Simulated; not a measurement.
Relaxed sheet of Ta₂NF₂ (a trial structure of the M2XT2 fcc type):

```
Ta N F
1.0
     3.28039    0.00000    0.00000
    -1.64019    2.84090    0.00000
     0.00000    0.00000   34.00000
Ta N F
2 1 2
Direct
  0.33333 0.66667 0.52926
  0.66667 0.33333 0.47074
  0.00000 0.00000 0.50000
  0.66667 0.33333 0.56859
  0.33333 0.66667 0.43141
```

Level of theory: DFT PBE+D3(BJ), scalar-relativistic, plane waves, PAW. Settings: cutoff 420 eV, Γ-centred mesh 12×12×1 on the computed 5-atom cell, Gaussian smearing of 0.10 eV; no spin polarisation. The sheet is isolated along c (Coulomb cut-off).

Atoms relax at each strain; stress is positive in compression. Unstrained: gap none (metal or semimetal), thickness 4.664 Å.

Task: How does it respond to strain along x (y held) of -2, +2, +5 %?

Result:
```csv
strain (%),ΔE (meV/cell),σxx (N/m),σyy (N/m),gap,thickness (Å)
-2,9.6,2.04,2.85,none (metal or semimetal),4.709
+2,3.5,-0.29,-3.54,none (metal or semimetal),4.613
+5,31.6,-3.34,-6.70,none (metal or semimetal),4.545
```

Spin-orbit coupling is left out, which matters for the bands of heavy elements. Spin polarisation was left out, and a magnetic state may lie lower.

Wall time of the runs with 5 atoms in the input, where recorded: PBE+D3(BJ) relaxation (3 runs), 66 to 75 s each on one thread (processor not recorded); PBE+D3(BJ) cell relaxation, 1.8 min on 2 threads of Arm Neoverse N1. The times give a sense of scale, and aren't a controlled comparison. Some hosts were shared, so the times are rough. The program was a development build.
